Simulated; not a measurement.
**Ligand exchange: C4H10O + CH5BO2 → C3H8O2 + C2H7BO**

Species: C4H10O `CCCCO`, singlet; CH5BO2 `COBO`, singlet; C3H8O2 (1,3-propanediol) `OCCCO`, singlet; C2H7BO `CBOC`, singlet. The partners trade CH3 for OH: C–CH3 and B–OH bonds give way to C–OH and B–CH3.

Shapes, held fixed at every level: PBE0-D4/def2-TZVP. Flexible molecules stand in one conformer, not always the lowest. Programs: an electronic-structure code. The zero-point and thermal change to 298 K, harmonic and unscaled (PBE0-D4/def2-TZVP), is -4.1 kJ/mol.

```
                level                   kind  ΔH(298 K) (kJ/mol)  less CCSD(T)/CBS estimate core time (sum over the molecules)
          HF/def2-SVP           Hartree–Fock              +173.8                       +6.7                                  –
        HF/def2-TZVPP           Hartree–Fock              +170.2                       +3.1                                  –
  BHLYP-D4/def2-TZVPP          global hybrid              +167.9                       +0.8                               37 s
r2SCAN0-D4/def2-TZVPP          global hybrid              +167.5                       +0.4                               70 s
    B2PLYP/def2-TZVPP          double hybrid              +166.7                       -0.4                               77 s
     CCSD(T)/def2-SVP  coupled cluster or CI              +176.9                       +9.8                               90 s
 CCSD(T)/CBS estimate  coupled cluster or CI              +167.1                        0.0                              1.5 h
```

The highest level, CCSD(T)/CBS estimate, gives ΔH(298 K) = +167.1 kJ/mol; the levels span +166.7 to +176.9. The column of differences is taken from that level and isn't an error. No measured value is set beside it here. The CBS estimate extrapolates MP2 from def2-TZVPP and def2-QZVPP and adds CCSD(T) − MP2 in the triple-zeta set, cores frozen. Core time is wall time times threads, on shared x86 and Arm servers, and rough.

Cost: 24 of the runs behind this (inputs of 9 to 15 atoms) took 1.9 s to 16 min of wall time each (median 7.8 s), on 2 to 4 threads of Arm Neoverse V1 (where recorded). Among them: BHLYP-D4/def2-TZVPP single point (4 runs), 1.9 to 3.5 s each; r2SCAN0-D4/def2-TZVPP single point (4 runs), 3.1 to 10 s each; CCSD(T)/def2-SVP single point (4 runs), 2.4 to 11 s each; PBE0-D4/def2-TZVP vibrational analysis (4 runs), 74 s to 3.7 min each; CCSD(T)/def2-TZVPP single point (4 runs), 45 s to 16 min each. The times give a sense of scale, and aren't a controlled comparison. Some hosts were shared with other jobs. The program was a development build.
